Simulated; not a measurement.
**Rb2SnBr6 (element-swapped structure): how the settings move a single-point run**

How sensitive is a single-point run of Rb2SnBr6 (element-swapped structure) to its settings? A reference run comes first, then four runs with altered input.

Computed with an electronic-structure code (reference: DFT r2SCAN, plane waves, PAW, scalar-relativistic, no spin polarisation, unless a step's input says otherwise).

## 1. The structure to begin with

The structure is cubic, space group Fm-3m (No. 225). The conventional cell has a = 10.760 Å, b = 10.760 Å, c = 10.760 Å, α = 90.00°, β = 90.00°, γ = 90.00°. Sn (site symmetry m-3m) is surrounded by 6 Br at 2.64 Å. Around Rb (site symmetry -43m) lie 12 Br at 3.80 Å. Br (site symmetry 4mm) is surrounded by 1 Sn at 2.64 Å and 4 Rb at 3.80 Å.

As a file:

```
CELL_PARAMETERS angstrom
0.00000 5.38024 5.38024
5.38024 0.00000 5.38024
5.38024 5.38024 0.00000
ATOMIC_POSITIONS crystal
Sn 0.00000 0.00000 0.00000
Rb 0.25000 0.25000 0.25000
Rb 0.75000 0.75000 0.75000
Br 0.75500 0.24500 0.24500
Br 0.24500 0.75500 0.24500
Br 0.24500 0.75500 0.75500
Br 0.75500 0.24500 0.75500
Br 0.24500 0.24500 0.75500
Br 0.75500 0.75500 0.24500
```

## 2. Reference

The input, input.yaml:

```yaml
crystal:
  lattice:
    - [0.0, 5.380237, 5.380237]
    - [5.380237, 0.0, 5.380237]
    - [5.380237, 5.380237, 0.0]
  atoms:
    - { symbol: Sn, position: [0.0, 0.0, 0.0] }
    - { symbol: Rb, position: [0.25, 0.25, 0.25] }
    - { symbol: Rb, position: [0.75, 0.75, 0.75] }
    - { symbol: Br, position: [0.755, 0.245, 0.245] }
    - { symbol: Br, position: [0.245, 0.755, 0.245] }
    - { symbol: Br, position: [0.245, 0.755, 0.755] }
    - { symbol: Br, position: [0.755, 0.245, 0.755] }
    - { symbol: Br, position: [0.245, 0.245, 0.755] }
    - { symbol: Br, position: [0.755, 0.755, 0.245] }
  symmetry: { tolerance: 0.0003 }
kpoints:
  mp_grid: { grid: [3, 3, 3], shift: [0, 0, 0] }
magnetization:
  spin_polarized: false
scf:
  occupations: { method: gaussian, width: 0.0234 }
hamiltonian:
  pseudopotentials: { kind: paw }
  xc: r2scan
basis:
  ecutwfc: 500
output:
  forces: true
  stress: true
  eigenvalues: true
```

Command:

```console
$ dft run input.yaml --threads 1 --pin off --max-ram 2560MiB --backend cpu --events-out ev --progress --plain --runs-dir out
```

Log (excerpt; [...] marks lines left out):

```text
Warning: RAYON_NUM_THREADS=1 ignored (pool sized by the plan → 1); use --threads N
[...]
Pseudopotentials: kind: paw
Pseudopotential: Sn, paw, valence charge 14, recommended cutoff 500 eV (meta_gga), Sn.paw
Pseudopotential: Rb, paw, valence charge 9, recommended cutoff 500 eV (meta_gga), Rb.paw
Pseudopotential: Br, paw, valence charge 7, recommended cutoff 500 eV (meta_gga), Br.paw
Functional definition: r2SCAN
[...]
Crystal: 9 atoms, lattice volume = 311.483 Å³
Basis set: ecut = 500 eV, 7823 PW (Γ), exchange–correlation on 240×240×240 points (64 copies of the dense FFT grid, shifted against one another)
Bands: 46, of which v1, the nominal top of the filled ones, is band 37 counted from 1 (36 counted from 0)
Symmetry: 48 space group operations
Space group: Fm-3m (ITA 225), of the structure as read, at distance tolerance 2.0e-3 Å
k-points: 4 of 27
[...]
SCF iter   1: F=—  HF=-29364.291463 eV  |F-HF|=—  |Δ(HF+E_count)|=         —  Δρ=3.55e-3  dr2=5.48e-2  dr2_τ=2.23e-2  ethr=1.77e-3  ⟨swp⟩=11.2  Hψ=1038  notcnv=0  defer=1
[...]
SCF iter   6: F=-29364.339037 eV  HF=-29364.339037 eV  |F-HF|=2.01e-8  |Δ(HF+E_count)|=   5.74e-7  Δρ=2.90e-6  dr2=3.89e-8  dr2_τ=2.12e-9  ethr=1.35e-10  ⟨swp⟩=10.8  Hψ=973  notcnv=0
[...]
SCF converged after 6 iterations
Free energy (F): -29364.339037 eV
[...]
E sigma→0 (E₀):  -29364.339037 eV
Fermi energy:    2.877593 eV
[...]
--- Forces (eV/Å), atoms counted from 1 ---
  atom   1  Sn    -0.00000000     0.00000000     0.00000000
  atom   2  Rb     0.00000000    -0.00000000     0.00000000
  atom   3  Rb     0.00000000     0.00000000     0.00000000
  atom   4  Br    -0.14355966    -0.00000000     0.00000000
  atom   5  Br     0.00000000    -0.14355966     0.00000000
  atom   6  Br     0.14355966     0.00000000     0.00000000
  atom   7  Br    -0.00000000     0.14355966    -0.00000000
  atom   8  Br    -0.00000000     0.00000000    -0.14355966
[...]
--- Stress (GPa, compression-positive) ---
       -0.308435       0.000000       0.000000
       -0.000000      -0.308435      -0.000000
       -0.000000       0.000000      -0.308435
  P = ⅓ Tr σ = -0.3084 GPa (-3.084 kbar)
--- Band table (eV) ---
[...]
```

Wall time 12 s (1 thread of Arm Neoverse V1, shared host); peak memory 1.4 GiB.

## 3. Changed: mp_grid.grid [2, 2, 2]

input.yaml, as its differences from that of step 2:

```diff
@@ -17,3 +17,3 @@
 kpoints:
-  mp_grid: { grid: [3, 3, 3], shift: [0, 0, 0] }
+  mp_grid: { grid: [2, 2, 2], shift: [0, 0, 0] }
 magnetization:
@@ -31 +31,5 @@
   eigenvalues: true
+  write_density: true
+  write_potential: true
+  elf: true
+  volumetric_format: npy
```

Command:

```console
$ dft run input.yaml --threads 1 --pin off --max-ram 2560MiB --backend cpu --events-out ev --progress --plain --runs-dir out
```

Log (excerpt; [...] marks lines left out):

```text
Warning: RAYON_NUM_THREADS=1 ignored (pool sized by the plan → 1); use --threads N
[...]
[... 5 set-up lines as earlier in the session ...]
[...]
Crystal: 9 atoms, lattice volume = 311.483 Å³
Basis set: ecut = 500 eV, 7823 PW (Γ), exchange–correlation on 240×240×240 points (64 copies of the dense FFT grid, shifted against one another)
Bands: 46, of which v1, the nominal top of the filled ones, is band 37 counted from 1 (36 counted from 0)
[... 2 set-up lines as earlier in the session ...]
k-points: 3 of 8
[...]
SCF iter   6: F=-29364.259981 eV  HF=-29364.259981 eV  |F-HF|=1.16e-8  |Δ(HF+E_count)|=   7.87e-7  Δρ=2.56e-6  dr2=3.08e-8  dr2_τ=1.08e-9  ethr=1.35e-10  ⟨swp⟩=19.0  Hψ=1335  notcnv=0
[...]
SCF converged after 6 iterations
Free energy (F): -29364.259981 eV
[...]
E sigma→0 (E₀):  -29364.259981 eV
Fermi energy:    2.884416 eV
[...]
--- Forces (eV/Å), atoms counted from 1 ---
  atom   1  Sn     0.00000000     0.00000000     0.00000000
  atom   2  Rb     0.00000000    -0.00000000     0.00000000
  atom   3  Rb     0.00000000     0.00000000     0.00000000
  atom   4  Br    -0.17941801    -0.00000000     0.00000000
  atom   5  Br     0.00000000    -0.17941801     0.00000000
  atom   6  Br     0.17941801     0.00000000     0.00000000
  atom   7  Br    -0.00000000     0.17941801    -0.00000000
  atom   8  Br    -0.00000000    -0.00000000    -0.17941801
[...]
--- Stress (GPa, compression-positive) ---
       -0.181174      -0.000000       0.000000
        0.000000      -0.181174      -0.000000
        0.000000      -0.000000      -0.181174
  P = ⅓ Tr σ = -0.1812 GPa (-1.812 kbar)
--- Band table (eV) ---
[...]
```

Wall time 12 s (1 thread of Arm Neoverse V1, shared host); peak memory 1.4 GiB.

Changing the k-point mesh moves the energy by +8.8 meV/atom, and the largest force goes from 0.14 to 0.18 eV/Å. The energy is not variational in the mesh, so the sign tells nothing. These settings are too coarse to quote as the system's properties.

## 4. Changed: scf.algorithm direct_min

input.yaml, as its differences from that of step 2:

```diff
@@ -22,2 +22,3 @@
   occupations: { method: gaussian, width: 0.0234 }
+  algorithm: direct_min
 hamiltonian:
```

Command:

```console
$ dft run input.yaml --threads 1 --pin off --max-ram 2560MiB --backend cpu --events-out ev --progress --plain --runs-dir out
```

Log (excerpt; [...] marks lines left out):

```text
Warning: RAYON_NUM_THREADS=1 ignored (pool sized by the plan → 1); use --threads N
[...]
[... 5 set-up lines as earlier in the session ...]
[...]
Crystal: 9 atoms, lattice volume = 311.483 Å³
Basis set: ecut = 500 eV, 7823 PW (Γ), exchange–correlation on 240×240×240 points (64 copies of the dense FFT grid, shifted against one another)
Bands: 46, of which v1, the nominal top of the filled ones, is band 37 counted from 1 (36 counted from 0)
[... 2 set-up lines as earlier in the session ...]
k-points: 4 of 27
[...]
SCF converged after 6 iterations
Stability not checked: this state was not tested for a lower state beside it, because a direct minimisation reached the state, and no test of it is asked (direct_minimisation; see scf.lower_state_search)
Free energy (F): -29364.339037 eV
[...]
E sigma→0 (E₀):  -29364.339037 eV
Fermi energy:    2.877578 eV
[...]
--- Forces (eV/Å), atoms counted from 1 ---
  atom   1  Sn    -0.00000000     0.00000000    -0.00000000
  atom   2  Rb     0.00000000    -0.00000000    -0.00000000
  atom   3  Rb     0.00000000     0.00000000    -0.00000000
  atom   4  Br    -0.14350821    -0.00000000    -0.00000000
  atom   5  Br    -0.00000000    -0.14350821    -0.00000000
  atom   6  Br     0.14350821     0.00000000     0.00000000
  atom   7  Br     0.00000000     0.14350821     0.00000000
  atom   8  Br     0.00000000     0.00000000    -0.14350821
[...]
--- Stress (GPa, compression-positive) ---
       -0.308436      -0.000000      -0.000000
       -0.000000      -0.308436      -0.000000
        0.000000       0.000000      -0.308436
  P = ⅓ Tr σ = -0.3084 GPa (-3.084 kbar)
--- Band table (eV) ---
[...]
```

It took 37 s on 1 thread of Arm Neoverse V1, shared host; peak memory 1.4 GiB.

Energy and cycle count are those of the reference, so the change (solver) left the result and the number of cycles as they were. Cost: 37 s against 12 s.

## 5. Changed: eigensolver.kind davidson, ecutrho_ratio 6

input.yaml, as its differences from that of step 2:

```diff
@@ -22,2 +22,3 @@
   occupations: { method: gaussian, width: 0.0234 }
+  eigensolver: { kind: davidson }
 hamiltonian:
@@ -27,2 +28,3 @@
   ecutwfc: 500
+  ecutrho_ratio: 6
 output:
@@ -31 +33,5 @@
   eigenvalues: true
+  write_density: true
+  write_potential: true
+  elf: true
+  volumetric_format: npy
```

Command:

```console
$ dft run input.yaml --threads 1 --pin off --max-ram 2560MiB --backend cpu --events-out ev --progress --plain --runs-dir out
```

Log (excerpt; [...] marks lines left out):

```text
Warning: RAYON_NUM_THREADS=1 ignored (pool sized by the plan → 1); use --threads N
[...]
[... 5 set-up lines as earlier in the session ...]
[...]
Crystal: 9 atoms, lattice volume = 311.483 Å³
Basis set: ecut = 500 eV, 7823 PW (Γ), exchange–correlation on 288×288×288 points (64 copies of the dense FFT grid, shifted against one another)
Bands: 46, of which v1, the nominal top of the filled ones, is band 37 counted from 1 (36 counted from 0)
[... 2 set-up lines as earlier in the session ...]
k-points: 4 of 27
[...]
SCF iter   6: F=-29364.339127 eV  HF=-29364.339127 eV  |F-HF|=3.26e-8  |Δ(HF+E_count)|=   5.38e-7  Δρ=4.60e-6  dr2=6.82e-8  dr2_τ=5.15e-9  ethr=1.65e-9  ⟨swp⟩=4.0  Hψ=414  notcnv=0
[...]
SCF converged after 6 iterations
Free energy (F): -29364.339127 eV
[...]
E sigma→0 (E₀):  -29364.339127 eV
Fermi energy:    2.877560 eV
[...]
--- Forces (eV/Å), atoms counted from 1 ---
  atom   1  Sn    -0.00000000    -0.00000000    -0.00000000
  atom   2  Rb     0.00000000    -0.00000000    -0.00000000
  atom   3  Rb     0.00000000     0.00000000     0.00000000
  atom   4  Br    -0.14351061     0.00000000     0.00000000
  atom   5  Br     0.00000000    -0.14351061     0.00000000
  atom   6  Br     0.14351061    -0.00000000     0.00000000
  atom   7  Br    -0.00000000     0.14351061    -0.00000000
  atom   8  Br     0.00000000     0.00000000    -0.14351061
[...]
--- Stress (GPa, compression-positive) ---
       -0.308358       0.000000      -0.000000
       -0.000000      -0.308358       0.000000
       -0.000000       0.000000      -0.308358
  P = ⅓ Tr σ = -0.3084 GPa (-3.084 kbar)
--- Band table (eV) ---
[...]
```

Run time: 20 s. Hardware: 1 thread of Arm Neoverse V1, shared host; peak memory 2.2 GiB.

Changing the solver and numerical grids leaves the energy as it was (0.0 meV/atom).

## 6. The same system, input altered

input.yaml, as its differences from that of step 2:

```diff
@@ -22,2 +22,3 @@
   occupations: { method: gaussian, width: 0.0234 }
+  max_iter: 2
 hamiltonian:
```

Command:

```console
$ dft run input.yaml --threads 1 --pin off --max-ram 2560MiB --backend cpu --events-out ev --progress --plain --runs-dir out
```

Log:

```text
Warning: RAYON_NUM_THREADS=1 ignored (pool sized by the plan → 1); use --threads N
Engine: dft, aarch64-unknown-linux-gnu
[... 5 set-up lines as earlier in the session ...]
  parameter k0 = 0.174
  parameter k1 = 0.065
  parameter a1 = 4.9479
  exchange = r2scan_x(k0 = k0, k1 = k1, a1 = a1)
  correlation = r2scan_c
Crystal: 9 atoms, lattice volume = 311.483 Å³
Basis set: ecut = 500 eV, 7823 PW (Γ), exchange–correlation on 240×240×240 points (64 copies of the dense FFT grid, shifted against one another)
Bands: 46, of which v1, the nominal top of the filled ones, is band 37 counted from 1 (36 counted from 0)
[... 2 set-up lines as earlier in the session ...]
k-points: 4 of 27
Non-local potential: Sn, projectors of the file, l = 0: 2, l = 1: 2, l = 2: 2, l = 3: 2
Non-local potential: Rb, projectors of the file, l = 0: 3, l = 1: 2, l = 2: 2
Non-local potential: Br, projectors of the file, l = 0: 2, l = 1: 2, l = 2: 2
PAW form: soft (Blöchl's): semilocal exchange-correlation on the pseudo side does not see the compensation charge
PAW frozen core: Sn, regenerated for the run's functional (the file was generated under x = pbe(κ = 0.804, μ = 0.2195149727645171), c = pbe(β = 0.06672455060314922))
PAW frozen core: Rb, regenerated for the run's functional (the file was generated under x = pbe(κ = 0.804, μ = 0.2195149727645171), c = pbe(β = 0.06672455060314922))
PAW frozen core: Br, regenerated for the run's functional (the file was generated under x = pbe(κ = 0.804, μ = 0.2195149727645171), c = pbe(β = 0.06672455060314922))
PAW one-centre angular grid: Sn, 590 points (default); XC on 249 of its mesh's 2787 points in the sphere
PAW one-centre angular grid: Rb, 302 points (default); XC on 160 Gauss nodes
PAW one-centre angular grid: Br, 302 points (default); XC on 160 Gauss nodes
Initial density: superposition of atomic densities (neutral atoms: chi_scale 0, normalization atom), corrected by the library's trained network
Initial wavefunctions: pseudopotential atomic-orbital guess
Functional: x = r2scan, c = r2scan; τ floored in thin density (d = 2e-4 eV/Å³)
SCF iter   1: F=—  HF=-29364.294684 eV  |F-HF|=—  |Δ(HF+E_count)|=         —  Δρ=3.43e-3  dr2=4.95e-2  dr2_τ=2.27e-2  ethr=1.77e-3  ⟨swp⟩=8.8  Hψ=2426  notcnv=0
preconditioner: auto → Resta (q_TF=auto, 2.147 Å⁻¹)  ε∞=2.8  [insulator: Δε(μ)=1.622 eV  Ē_g=12.244 eV  σ=0.023 eV  W_gap=1.00  n_scr=58 (ndim 8)  ℏωp=16.3 eV  f_vac=0.029  D(μ)=0.00/eV (n_scr^D=0)  ε∞_Penn≈2.8]
SCF iter   2: F=—  HF=-29364.338194 eV  |F-HF|=—  |Δ(HF+E_count)|=   4.35e-2  Δρ=1.73e-3  dr2=6.92e-3  dr2_τ=3.33e-4  ethr=6.69e-5  ⟨swp⟩=8.5  Hψ=1285  notcnv=0
Error: did not converge after 2 iterations: dr2 = 6.92e-3 (threshold 1.00e-7), under the density mixer `msr1`, which `scf.mixing.algorithm: auto` chose by the deck's other keys (type `scf.mixing.algorithm: msr1` to keep it); raise `scf.max_iter`, which need not help a stalled SCF, or adjust the mixing (`scf.mixing`) or, under a smearing, its width (`scf.occupations.width`, in either direction: another width is another result); this SCF holds its density and magnetisation to the symmetry operations that it keeps, and cannot end on a state that breaks one of them: if the state sought breaks one, re-run with `crystal.symmetry.detect: false`, without `crystal.symmetry.time_reversal: true`, on a non-collinear deck whose state breaks time reversal, with `crystal.symmetry.time_reversal: false` beside it (there exact exchange or a DFT+U term alone can polarise the run; a magnetic state wants starting moments), where the deck allows it (that run may end on another state, and need not converge either); this run sums exchange and correlation on more points than the dense box has (`basis.xc_grid`), where a deck that converges on the dense box may not converge: try another level (where the key is left out runs that use forces, runs that use the stress, dielectric runs by a finite field, finite-displacement phonons, runs of phonons.displacement_patterns under a GGA or a meta-GGA, phonons by method: dfpt, dielectric runs by the response, runs on support functions, runs on PAW files under a meta-GGA or a hybrid on one, runs at kind: all_electron or under a hybrid on a GGA, runs under a text's formulas of a gradient, and runs on PAW files that evaluate rPW86 or Becke's exchange or LYP's correlation can take a finer level, which can go by the root key accuracy; a number is taken as typed), or, where it is served, `1`, the dense box, on which forces and the stress change with where the atoms sit on the grid; a lower level also moves a field's Born charges, by the response (dielectric, § Limitations, in the input reference) or by a finite field; under a meta-GGA, try another mixer (`scf.mixing.algorithm: anderson` or `broyden`); mind that the stability of the state on which such a run converges can go unchecked at the default of `scf.lower_state_search`; see `basis.xc_grid`, Limitations — the other mixer that `auto` picks from is left to try (`scf.mixing.algorithm: broyden`); it can need more iterations, either can converge an SCF that the other leaves open, and the two can end on different states; the input reference at `scf.mixing.algorithm` says more, and from which start to try it
```

Run time: 7.7 s. Hardware: 1 thread of Arm Neoverse V1, shared host; peak memory 1.1 GiB.

Convergence of the two runs. The quantity is the density residual dr2, in eV.

| cycle | this run | the reference |
| --- | --- | --- |
| 1 | 0.0495 | 0.0548 |
| 2 | 0.00692 | 0.00611 |
| 3 | - | 6.2e-4 |
| 4 | - | 1.2e-5 |
| 5 | - | 5.6e-7 |
| 6 | - | 3.9e-8 |

## 7. Reading the log

No self-consistency after 2 cycles. The density residual dr2 fell from 0.0495 to 0.00692 eV (threshold 1.0e-7) and was still falling. Its numbers are not properties of the system.

Look at the input: scf.max_iter is 2. The limit on iterations ended the loop before it was done.

The cure: delete scf.max_iter (the default then holds).

## 8. All runs together

| run | ending | energy change | pressure (GPa) | gap (eV) | force (eV/Å) | cycles | time |
| --- | --- | --- | --- | --- | --- | --- | --- |
| reference | converged | 0 | -0.3 | 1.57 | 0.14 | 6 | 12 s |
| 1: mp_grid.grid [2, 2, 2] | converged | +8.8 meV/atom | -0.2 | 1.56 | 0.18 | 6 | 12 s |
| 2: scf.algorithm direct_min | converged | 0.0 meV/atom | -0.3 | 1.57 | 0.14 | 6 | 37 s |
| 3: eigensolver.kind davidson, ecutrho_ratio 6 | converged | 0.0 meV/atom | -0.3 | 1.57 | 0.14 | 6 | 20 s |
| 4: max_iter 2 | not converged | - | - | - | - | - | 7.7 s |

Times don't compare one to one where runs were asked for different outputs or read a saved state (see the inputs); cycles may leave out searches for a lower state.

Residual by cycle in the longest SCF loop of each run; runs are numbered as in the table. The quantity is the density residual dr2, in eV.

| cycle | reference | run 1 | run 2 | run 3 | run 4 |
| --- | --- | --- | --- | --- | --- |
| 1 | 0.0548 | 0.0601 | 0.0486 | 0.0487 | 0.0495 |
| 2 | 0.00611 | 0.00706 | 0.00847 | 0.0071 | 0.00692 |
| 3 | 6.2e-4 | 6.7e-4 | 5.4e-4 | 3.9e-4 | - |
| 4 | 1.2e-5 | 1.5e-5 | 3.1e-5 | 1.4e-5 | - |
| 5 | 5.6e-7 | 8.4e-7 | 3.4e-7 | 1.2e-6 | - |
| 6 | 3.9e-8 | 3.1e-8 | 3.2e-8 | 6.8e-8 | - |

What this shows: Of the converged runs whose energies compare with the reference's, «mp_grid.grid [2, 2, 2]» moves the energy most (+8.8 meV/atom). 1 of the 4 altered inputs did not end normally.

The reference has limits of its own: the structure is made up and not relaxed.

These are semilocal Kohn-Sham gaps, which aren't the measured quantity. Such gaps usually fall short of the measured ones.
